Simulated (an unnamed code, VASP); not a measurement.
## VH in VASP and in the unnamed code

```
V H
1.0
     3.16243    0.00000    0.00000
     0.00000    3.16243    0.00000
     0.00000    0.00000    3.15335
V H
2 2
Direct
  0.00000 0.50000 0.26623
  0.50000 0.00000 0.73377
  0.00000 0.00000 0.00000
  0.50000 0.50000 0.00000
```

Alike in both runs: functional PBE; k mesh 6 × 6 × 6; occupations gaussian, width 0.1 eV; no spin polarisation.

The unnamed code relaxed the structure, and its values are those at the end. VASP's run is a single point on that final structure, the one shown.

```csv
,VASP,unnamed code
version,VASP 6.6.1,unnamed code
potentials or method,"VASP PAW PBE potentials, release 64 (V_sv, H)","scalar-relativistic, plane waves, PAW"
plane-wave cutoff (eV),520,420
valence electrons in the cell,28,28
```

The unnamed code gave:

| Item | Value |
| --- | --- |
| gap on the k mesh at the Fermi level (eV) | none |
| pressure (GPa) | 0.0 |
| rms of the force components (eV/Å) | 0.004 |

Task: What did VASP give for the same quantities?

Result: gap on the k mesh at the Fermi level (eV): none; pressure (GPa): 0.2; rms of the force components (eV/Å): 0.004.

A gap of «none» marks a metal or a gap that the smearing closes.

Time and hardware:

- unnamed code: 12 s of wall time on 1 thread of an Arm Neoverse V2, started by `dft run input.yaml --threads 1 --pin off --max-ram 2560MiB --backend cpu --events-out ev --progress --plain --runs-dir out`.

Each time is that of a single run on a shared host, so it is rough. The unnamed code's time covers its whole relaxation, of 9 steps. The unnamed code was a development build. These times show the scale of the cost.
